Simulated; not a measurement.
Method: DFT PBE, scalar-relativistic, plane waves, PAW. Settings: cutoff 420 eV, Γ-centred meshes spaced at most about 0.3 Å⁻¹ (2π included), Gaussian smearing. No spin polarisation.

Each guess is relaxed in cell and atoms at zero pressure, on a coarse mesh first where it starts far from rest and then on a converged one. The steps can't lower the symmetry of the start, but it can rise. Energies are static (0 K, no zero-point motion).

Two unrelaxed guesses for Be₃CCl₂:

Guess 1.

```
Be C Cl
1.0
     5.35768    0.00000    0.00000
    -2.67884    4.63989    0.00000
     0.00000    0.00000    3.03140
Be C Cl
3 1 2
Direct
  0.00000 0.66667 0.00000
  0.66667 0.00000 0.00000
  0.33333 0.33333 0.00000
  0.00000 0.00000 0.50000
  0.66667 0.33333 0.50000
  0.33333 0.66667 0.50000
```

Guess 2.

```
Be C Cl
1.0
     3.28901    0.00000    0.00000
    -1.64450    2.84837    0.00000
     0.00000    0.00000    8.04390
Be C Cl
3 1 2
Direct
  0.33333 0.66667 0.88712
  0.66667 0.33333 0.11288
  0.00000 0.00000 0.50000
  0.00000 0.00000 0.00000
  0.33333 0.66667 0.30644
  0.66667 0.33333 0.69356
```

Question: Do they relax into the same structure? If not, which is lower?

Answer: No. Guess 2 ends lower, by 0.50 eV/atom. Guess 1: P-62m at 12.6 Å³/atom → P-62m at 12.9 Å³/atom; Guess 2: P-3m1 at 12.6 Å³/atom → P-3m1 at 15.9 Å³/atom. Counting C or Cl atoms around Be (for each partner element, those within 1.25 times its shortest distance or 1.15 times the sum of covalent radii, where it is the nearest in units of that sum or under 1.3; a slash parts the counts of unlike sites), the end of guess 1 has Be 2 and the end of guess 2 has Be 3/6. End of guess 1. Conventional cell: a = 5.657 Å, c = 2.793 Å. Be is surrounded by 2 C at 1.85 Å, 2 Be at 2.10 Å and 4 Cl at 2.69 Å; around C lie 6 Be at 1.85 Å; around Cl lie 6 Be at 2.69 Å and 2 Cl at 2.79 Å. End of guess 2. Conventional cell: a = 3.104 Å, c = 11.452 Å. Around Be on a site of symmetry 3m lie 3 C at 1.84 Å and 3 Be at 1.98 Å; C has 6 Be at 1.84 Å; Cl has 3 Be at 2.21 Å; 1 more site not described.

Ends held by symmetry can be saddle points. No dispersion correction is applied, so the spacing and binding between layers, chains or molecules are poorly described (P-3m1, P-62m), and this can change margins and order among such cells.
